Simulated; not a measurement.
Energy, volume and coordination in ZrC

These are results of DFT PBE, scalar-relativistic, plane waves, PAW, not measurements. All cells share a 420 eV cutoff and Γ-centred k meshes spaced at most about 0.3 Å⁻¹ (about 0.25 or finer for metals, 2π included). No spin polarisation.

These are static total energies at zero pressure. Rows are sorted by volume; energies count from the lowest form computed. Coordination counts C atoms around Zr (those within 1.25 times the shortest such distance or 1.15 times the sum of covalent radii, 1.27 where that leaves under three). The table shows 5 of 12 forms computed.

```tsv
row	form	source	atoms	coordination	V (Å³/atom)	gap on mesh (eV)	ΔE (meV/atom)
1	anti-nickel arsenide type, P6_3/mmc	Materials Project	4	Zr 6	13.0	0	168
2	rock salt type, Fm-3m	COD	2	Zr 6	13.0	0	0
3	P6_3/mmc	invented	8	Zr 6	13.5	0	?
4	tungsten carbide type, P-6m2	invented	2	Zr 6	13.6	0	725
5	zinc blende type, F-43m	invented	2	Zr 4	16.5	0.49	618
```

The cell of row 3:

```cif
data_structure
_symmetry_space_group_name_H-M 'P 1'
_symmetry_Int_Tables_number 1
_cell_length_a 3.3108
_cell_length_b 3.3108
_cell_length_c 11.3604
_cell_angle_alpha 90.000
_cell_angle_beta 90.000
_cell_angle_gamma 120.000
_cell_volume 107.84
loop_
_atom_site_label
_atom_site_type_symbol
_atom_site_fract_x
_atom_site_fract_y
_atom_site_fract_z
_atom_site_occupancy
Zr1 Zr 0.66667 0.33333 0.88062 1
Zr2 Zr 0.33333 0.66667 0.11938 1
Zr3 Zr 0.33333 0.66667 0.38062 1
Zr4 Zr 0.66667 0.33333 0.61938 1
C1 C 0.00000 0.00000 0.00000 1
C2 C 0.00000 0.00000 0.50000 1
C3 C 0.66667 0.33333 0.25000 1
C4 C 0.33333 0.66667 0.75000 1
```

**Question.** Estimate the missing energy, and say where the row ranks.

**Answer.** 292 meV/atom, which puts it above row 1 and below row 5. Counting C atoms around Zr, row 3 and the lowest form (row 2) both have Zr 6.

The lowest form is a structure that the Crystallography Open Database (COD) lists.

Kohn–Sham gaps at this level usually fall short of measured ones. Cells relaxed within their symmetry can be saddle points. Some structure types and database cells were kept out of the candidates from the start, so a known form may be missing.

Rock salt is the lowest of the computed forms, in line with the known structure of ZrC, but neither volume nor coordination number explains the ordering. Rows 1 and 2 share a volume of 13.0 Å³/atom yet differ by 168 meV/atom, and the tungsten carbide type lies above four-coordinate zinc blende.

The geometry around each atom matters more. Rock salt is octahedral at both sites, the tungsten carbide type is trigonal prismatic at both, and row 3 mixes octahedral and prismatic carbon, which fits its intermediate energy. With a group 4 metal, the valence electrons of rock salt just about fill the bonding C 2p–Zr 4d states. The tungsten carbide arrangement suits a more electron-rich metal, so here it probably leaves bonding states empty. Zinc blende opens a gap but gives up Zr–C contacts, and the gap evidently doesn't make up for that loss. The ranking applies to full carbon occupancy and doesn't show how the vacancies common in real ZrC would shift it.
